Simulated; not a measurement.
Computed with an electronic-structure code, DFT PBE, scalar-relativistic, plane waves, PAW. All cells share a 420 eV cutoff and Γ-centred k meshes spaced at most about 0.3 Å⁻¹ (about 0.25 or finer for metals, 2π included). No spin polarisation.

Energies over the elements count from the elements' standard structures at the same level (O₂ as a molecule), with no fitted energy shifts.

Temperature and zero-point effects are left out. Larger cells and other orderings weren't all tried, so the list isn't exhaustive. No dispersion correction is applied, so the spacing and binding between layers, chains or molecules are poorly described. Spin–orbit coupling, which can matter for W, is left out. The cell is a metal run without spin; a magnetic state may lie lower.

A search for W₂O gave 7 distinct relaxed structures. Coordination counts O atoms around W (those within 1.25 times the shortest such distance or 1.15 times the sum of covalent radii; the shortest distance is added where it is long for a bond). Cells relaxed within their symmetry can be saddle points.

Task: Which structure of W₂O came out lowest?

Result: The one with space group P3m1 (No. 156), reached from: random cell. It has a = 2.820 Å, c = 13.185 Å, 15.1 Å³/atom, no gap on the mesh. W on its first site is surrounded by 3 O at 2.05 Å and 9 W at 2.82–2.95 Å; W on its second site has 12 W at 2.82–2.96 Å; around W on its third site lie 3 O at 2.04 Å and 9 W at 2.82–2.92 Å; O on its first site has 3 W at 2.05 Å; 2 more sites not described. Its energy over the elements is −0.65 eV/atom. It lies below the elements, which doesn't yet make it stable against other compounds or structures. An observed structure of this formula, if there is one, may be missing.

```cif
data_structure
_symmetry_space_group_name_H-M 'P3m1'
_symmetry_Int_Tables_number 156
_cell_length_a 2.8197
_cell_length_b 2.8197
_cell_length_c 13.1850
_cell_angle_alpha 90.000
_cell_angle_beta 90.000
_cell_angle_gamma 120.000
_cell_volume 90.78
loop_
_atom_site_label
_atom_site_type_symbol
_atom_site_symmetry_multiplicity
_atom_site_Wyckoff_symbol
_atom_site_fract_x
_atom_site_fract_y
_atom_site_fract_z
_atom_site_occupancy
W1 W 1 c 0.66667 0.33333 0.64688 1
W2 W 1 a 0.00000 0.00000 0.45998 1
W3 W 1 a 0.00000 0.00000 0.08939 1
W4 W 1 c 0.66667 0.33333 0.27286 1
O1 O 1 a 0.00000 0.00000 0.74095 1
O2 O 1 b 0.33333 0.66667 0.99654 1
```

Task: How much higher is the P6/mmm structure with 14.9 Å³/atom and coordination W 6 from 2.9 Å (reached from: AlB2 type (P6/mmm))?

Result: 1.92 eV/atom. It has no gap on its mesh.

Task: How much higher is the I4/mcm structure with 12.6 Å³/atom and coordination W 4 (reached from: Th2Ag type (I4/mcm))?

Result: 0.91 eV/atom. It has no gap on its mesh.

Some candidate types were left out of the draw beforehand, so a known form may be missing.
